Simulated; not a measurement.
LaSb built on the zincblende prototype, relaxed with r2SCAN in a PAW code. Space group F-43m (No. 216), cubic; a = 7.274 Å in the conventional setting, 48.11 Å³ an atom. Around La lie 4 Sb at 3.15 Å; around Sb lie 4 La at 3.15 Å.

The axes x, y and z are those of this cell:
```
La Sb
1.0
     0.00000    3.63697    3.63697
     3.63697    0.00000    3.63697
     3.63697    3.63697    0.00000
La Sb
1 1
Direct
  0.00000 0.00000 0.00000
  0.25000 0.25000 0.25000
```

Unstrained: PBE gives a direct gap of 1.310 eV at W. r2SCAN gives a direct gap of 1.539 eV at W. The HSE06 gap is direct at W: 1.837 eV. Meshes: PBE 6×6×6, r2SCAN 6×6×6, HSE06 4×4×4. Strains are changes of length per length, and xy shears are angles. After each strain the atoms were relaxed again with r2SCAN within the symmetry that the strain leaves, so tilts or polar shifts that break it weren't tested; points keep the names that they have in the unstrained zone. Values at 0 K without nuclear motion; spin polarisation is off, and the phase may be a hypothetical one.

**Question.** Apply xy shear, engineering strain (angle) +1.92 %. How far does the gap move, against the unstrained cell?

**Answer.** PBE: the gap goes from 1.310 to 1.304 eV (-0.006 eV); least and direct gap lie within 0.04 eV, so its kind isn't settled. r2SCAN: the gap goes from 1.539 to 1.528 eV (-0.011 eV); least and direct gap lie within 0.04 eV, so its kind isn't settled. The r2SCAN energy rises by 0.3 meV an atom.

**Question.** Apply uniaxial +5.77 % along x, other directions held. How far does the gap move, against the unstrained cell?

**Answer.** PBE: the gap goes from 1.310 to 1.273 eV (-0.037 eV); least and direct gap lie within 0.04 eV, so its kind isn't settled. r2SCAN: the gap goes from 1.539 to 1.497 eV (-0.042 eV); least and direct gap lie within 0.04 eV, so its kind isn't settled. HSE06: the gap goes from 1.837 to 1.787 eV (-0.050 eV); the edges move from W to X. The r2SCAN energy rises by 17.5 meV an atom.

No spin-orbit coupling is included; it can move band edges with weight on the heavy atoms by tenths of an eV.

The meshes of the hybrids are coarse, so their gaps aren't converged to the digits shown.

Wall-clock times with 2 atoms in the input: PBE single point (3 runs), 2.2 to 8.4 s each; r2SCAN single point (3 runs), 4.4 to 16 s each; HSE06 single point (2 runs), 67 s to 3.5 min each. They ran on 4 threads of AMD EPYC (Zen 3), where recorded. Launch command of the longest: `dft run input.yaml --threads 4 --pin off --max-ram 3686MiB --backend cpu --events-out ev --progress --plain --runs-dir out`. Each time covers all that its run computed. Some hosts were shared with other jobs. The program was a development build.
